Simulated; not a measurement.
**CsAcS2 (NaFeO2-type structure)**

Method: PBEsol, scalar-relativistic; no spin polarisation; PAW, 600 eV, Γ-centred 6×6×6 mesh, 0.05 eV Gaussian smearing. The datasets are the program's generated set soft_2.

```
CELL_PARAMETERS angstrom
2.21301 1.27768 7.96938
-2.21301 1.27768 7.96938
0.00000 -2.55537 7.96938
ATOMIC_POSITIONS crystal
Cs 0.50000 0.50000 0.50000
Ac 0.00000 0.00000 0.00000
S 0.26863 0.26863 0.26863
S 0.73137 0.73137 0.73137
```

The start was a prototype's sites filled with these elements, not a measured cell.

Cell and atoms are those of this level's equilibrium.

The cell has space group R-3m (read at 0.01 Å). In it the stress is -0.01, -0.01, -0.02, 0.00, 0.00, 0.00 GPa and the largest force component 0.009 eV/Å. Each change below starts from this cell, without further relaxation. Stress is in GPa, positive in compression, in the order xx, yy, zz, yz, xz, xy; energies are counted from the cell above.

What happens when atom 3 (S) is moved by 0.05 Å along z?

The energy changes by 5.4 meV per cell, and the force on it along the shift is -0.224 eV/Å (−F/u = 4.48 eV/Å²). Stress: 0.29, 0.29, 0.20, 0.00, 0.00, 0.00. The gap on the mesh goes from 2.55 eV to 2.56 eV.
```
atom  Fx (eV/Å)     Fy      Fz
 Cs1      0.000  0.000   0.003
 Ac2      0.000  0.000   0.156
  S3      0.000  0.000  -0.224
  S4      0.000  0.000   0.065
```

What stress follows from an engineering strain of 1 % in xx, atoms carried along?

-0.81, -0.29, -0.31, -0.12, 0.00, 0.00 GPa; the energy changes by 3.5 meV per cell.
| atom | Fx (eV/Å) | Fy | Fz |
| --- | --- | --- | --- |
| Cs1 | 0.000 | 0.000 | 0.000 |
| Ac2 | 0.000 | 0.000 | 0.000 |
| S3 | 0.000 | 0.023 | 0.055 |
| S4 | 0.000 | -0.023 | -0.055 |
The change of the stress over the strain gives a clamped-atom stiffness of about 80 GPa for this component, a secant value that lies under the elastic constant in tension and over it in compression, by several per cent for each per cent of strain.
In a harmonic crystal the energy would rise by V(½Cε² − σ₀ε), with σ₀ the stress of the unstrained cell, = 3.5 meV, which matches.

Semilocal functionals underestimate band gaps, commonly by a third or more. These numbers lack spin–orbit coupling.

Cost: 3 timed runs behind this (PBEsol single point; inputs of 4 atoms) took 8.3 to 22 s of wall time each, on 4 threads (processor not recorded). Launch command: `dft run input.yaml --threads 4 --pin off --max-ram 4096MiB --backend cpu --events-out ev --progress --plain --runs-dir out`. The program was a development build.
